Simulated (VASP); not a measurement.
Crystal: CrTe2.

```
CELL_PARAMETERS angstrom
1.99821 1.15367 6.04134
-1.99821 1.15367 6.04134
0.00000 -2.30733 6.04134
ATOMIC_POSITIONS crystal
Cr 0.00000 0.00000 0.00000
Te 0.25200 0.25200 0.25200
Te 0.74800 0.74800 0.74800
```

The cell was built by a generator and needn't be a form met in nature.

Base run:

| Item | Value |
| --- | --- |
| Program | VASP 6.6.1 |
| Functional | PBE |
| Potentials or basis | VASP PAW PBE potentials, release 64 (Cr_pv, Te) |
| Cutoff | 520 eV |
| k mesh | 6 × 6 × 6 |
| Occupations | gaussian, width 0.05 eV |
| Spin | collinear spin, ferromagnetic start |
| Starting moments | [3.0, 0.0, 0.0] μB |
| Fixed moment | 0 μB |
| Hubbard terms | Cr d U = 7 eV |

Its results: pressure 4.1 GPa; net moment 0.00 μB per cell; site moments Cr -1.59; Te +0.49 μB; largest force 0.385 eV/Å.

Question: The run is repeated on the same cell with these changes: fixed moment from 0 μB to none; further incar settings from ALGO = Normal; EDIFF = 1e-07; NBANDS = 23 to ALGO = Fast; EDIFF = 1e-06; NBANDS = 23. What comes out?

Answer: Pressure 4.0 GPa; net moment 3.05 μB per cell; site moments Cr +3.79; Te -0.28 μB; largest force 0.590 eV/Å.

Caveats: the U is typed as a test and isn't derived for this compound; the moment is held away from its start (some runs); the total moment is fixed, so each spin has its own Fermi level (some runs); a cell with one magnetic atom can't hold antiferromagnetic order, which such compounds often take (some runs).

Time and hardware: of two timed runs behind this (PBE+U single point; inputs of 3 atoms), the shorter needed 3 min of wall time and the longer 6.1 min, on one MPI rank of Intel Xeon 6975P-C (Granite Rapids). Launch command: `mpirun -np 1 vasp_std > vasp.out`. The hosts were shared with other jobs, which can slow a run.
